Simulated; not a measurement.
# Competing defect configurations in antifluorite Be2C, charge 0

Calculated with an electronic-structure code (density functional theory, PAW, plane waves); no spin–orbit coupling unless a column names it. Supercell Be64C33, charge 0, a = 8.621 Å, b = 8.621 Å, c = 8.621 Å, α = 90.00°, β = 90.00°, γ = 90.00°, the single k point (¼, ¼, ¼). All starts hold the same atoms, so total energies compare directly. Each was relaxed with PBEsol in a fixed cell; other functionals are single points on PBEsol atoms.

Starts (places in fractions of the cell):
- start 1: C started at a second open point at (0.500, 0.500, 0.688)
- start 2: C started midway between two neighbours at (0.438, 0.562, 0.562)
- start 3: C started on a Be site and Be started in the widest void, 1.87 Å apart at the start at (0.375, 0.625, 0.625; 0.250, 0.500, 0.500)
- start 4: an added C started as a split pair with a C atom at (0.500, 0.500, 0.500)
- start 5: an added C started as a split pair with a Be atom at (0.375, 0.625, 0.625)
- start 6: C started in the widest void at (0.500, 0.750, 0.500)

Q: Which start is likely to end lowest, and by about how much?

A: All starts ended in one structure, by their energies and neighbours.

```csv
start,PBEsol energy above the lowest (eV),r²SCAN energy above the lowest (eV),"moment (μB, PBEsol)",nearest atoms at the end (Å)
start 1,0.00,0.00,0 (no spin),"C 1.35, Be 1.64, Be 1.64, Be 1.89"
start 2,0.00,0.00,0 (no spin),"C 1.35, Be 1.64, Be 1.64, Be 1.89"
start 3,0.00,0.00,0 (no spin),"C 1.35, Be 1.64, Be 1.64, Be 1.89"
start 4,0.00,0.00,0 (no spin),"C 1.35, Be 1.64, Be 1.64, Be 1.89"
start 5,0.00,0.00,0 (no spin),"C 1.35, Be 1.64, Be 1.64, Be 1.88"
start 6,0.00,0.00,0 (no spin),"C 1.35, Be 1.64, Be 1.64, Be 1.89"
```

 In start 1, start 3, start 6 an atom moved over 1.2 Å, so the end is another structure than the start's name says. All ends ran without spin; a pair of light atoms that share a site can have a triplet below.

Nearest atoms count from the first placed atom, else from the first vacant site. Each end is a point of small forces, not tested as a minimum, and a lower structure may exist that no start reached.

Run times: 12 timed runs behind this (inputs of 97 atoms) took 21 s to 3 min of wall time each (median 53 s), on 7 threads of Arm Neoverse V2. For example: r2SCAN single point (6 runs), 21 to 22 s each; PBEsol relaxation (5 runs), 2.2 to 3 min each. Launch command: `dft run in.yaml --threads 7 --pin off --max-ram 13300MiB --runs-dir r --events-out ev --progress --plain`. The times give a sense of scale, and aren't a controlled comparison. The hosts were shared with other jobs. The program was a development build.
